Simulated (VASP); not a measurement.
Set up this calculation in VASP 6.6.1, as the native input.

```
Task                   : single point
Functional             : PBE
Potentials or basis    : VASP PAW PBE potentials, release 64 (Ge_d, Se)
Cutoff                 : 520 eV
k mesh                 : 10 × 10 × 1
Occupations            : gaussian, width 0.02 eV
Spin                   : no spin polarisation
Dipole correction      : yes
Further INCAR settings : ALGO = Fast; EDIFF = 1e-07; NBANDS = 20
```

The structure of GeSe2 lies in POSCAR:

```
GeSe2
1.0
    3.7135073731      0.0000000000      0.0000000000
    0.0000000000      3.7135073731      0.0000000000
    0.0000000000      0.0000000000     29.7946052800
Ge Se
1 2
Direct
    0.0000000000      0.0000000000      0.2852865450
    0.0000000000      0.5000000000      0.2338381384
    0.5000000000      0.0000000000      0.3367349516
```

The cell was built by a generator and needn't be a form met in nature.

These files were run (other wordings do the same):

INCAR

```
SYSTEM = GeSe2
ALGO = Fast ; DIPOL = 0.5 0.5 0.285
EDIFF = 1E-7 ; ENCUT = 520
GGA = PE ; IDIPOL = 3
ISIF = 2 ; ISMEAR = 0
LASPH = .True. ; LCHARG = .False.
LDIPOL = .True. ; LREAL = .False.
LWAVE = .False. ; NBANDS = 20
NELM = 80 ; PREC = Accurate
SIGMA = 0.02
```

KPOINTS

```
k-points
0
Gamma
  10 10 1
  0 0 0
```

Potentials or basis: VASP PAW PBE potentials, release 64 (Ge_d, Se).

Command:

```bash
$ cat potpaw_PBE.64/Ge_d/POTCAR potpaw_PBE.64/Se/POTCAR > POTCAR
$ mpirun -np 1 vasp_std > vasp.out
```

Results of the run:

```json
{
 "Largest force": "0.016 eV/Å",
 "Band gap on the k mesh": "0.57 eV, indirect (least direct gap 0.82 eV)"
}
```

Wall time 11 min on 1 thread of Intel(R) Xeon(R) Platinum 8375C CPU @ 2.90GHz (Ice Lake) (shared host), peak memory 0.5 GiB.
